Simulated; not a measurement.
# Relaxing TiSe

Method: DFT PBE, scalar-relativistic, plane waves, PAW. Cutoff 420 eV, Γ-centred k mesh, Gaussian smearing, collinear spin, first started from parallel moments.

The start puts TiSe on the zinc blende structure type (F-43m, No. 216), with Ti in place of Zn, Se in place of S, at a guessed volume.

```yaml
crystal:
  lattice:
    - [0.00000, 2.66757, 2.66757]
    - [2.66757, 0.00000, 2.66757]
    - [2.66757, 2.66757, 0.00000]
  atoms:
    - { symbol: Ti, position: [0.00000, 0.00000, 0.00000] }
    - { symbol: Se, position: [0.75000, 0.75000, 0.75000] }
```

Cell and atoms relax at zero pressure; the relaxation can't lower the symmetry of the start. After a coarse first stage the cell is made exact in the group found at 0.06 Å.

Formation energies are uncorrected and refer to the elements' standard structures at the same level.

Problem. Describe the relaxed structure.

Solution. It keeps F-43m (No. 216). The result has the zinc blende structure. Conventional cell: a = 5.810 Å. Around Ti lie 4 Se at 2.52 Å; Se is coordinated by 4 Ti at 2.52 Å.

```cif
data_structure
_symmetry_space_group_name_H-M 'F-43m'
_symmetry_Int_Tables_number 216
_cell_length_a 5.8099
_cell_length_b 5.8099
_cell_length_c 5.8099
_cell_angle_alpha 90.000
_cell_angle_beta 90.000
_cell_angle_gamma 90.000
_cell_volume 196.11
loop_
_atom_site_label
_atom_site_type_symbol
_atom_site_symmetry_multiplicity
_atom_site_Wyckoff_symbol
_atom_site_fract_x
_atom_site_fract_y
_atom_site_fract_z
_atom_site_occupancy
Ti1 Ti 4 a 0.00000 0.00000 0.00000 1
Se1 Se 4 c 0.25000 0.25000 0.25000 1
```

Problem. What are its volume, energy, gap and moment?

Solution. The volume per atom is 24.51 Å³, the density is 4.30 g/cm³ and the energy over the elements is -0.62 eV/atom. The gap on the 16×16×16 mesh is 0 eV (a metal). The net moment per atom is 0.66 μB. The largest site moment is 0.99 μB.

The final run used a 16×16×16 mesh on its 2-atom cell and 0.10 eV smearing. For metals, differences of a few meV/atom aren't resolved. Symmetry constrained the relaxation, so the result can be a saddle point.

Cost: 3 runs of about 3.8 core-minutes in all, on Arm Neoverse N1 (shared hosts).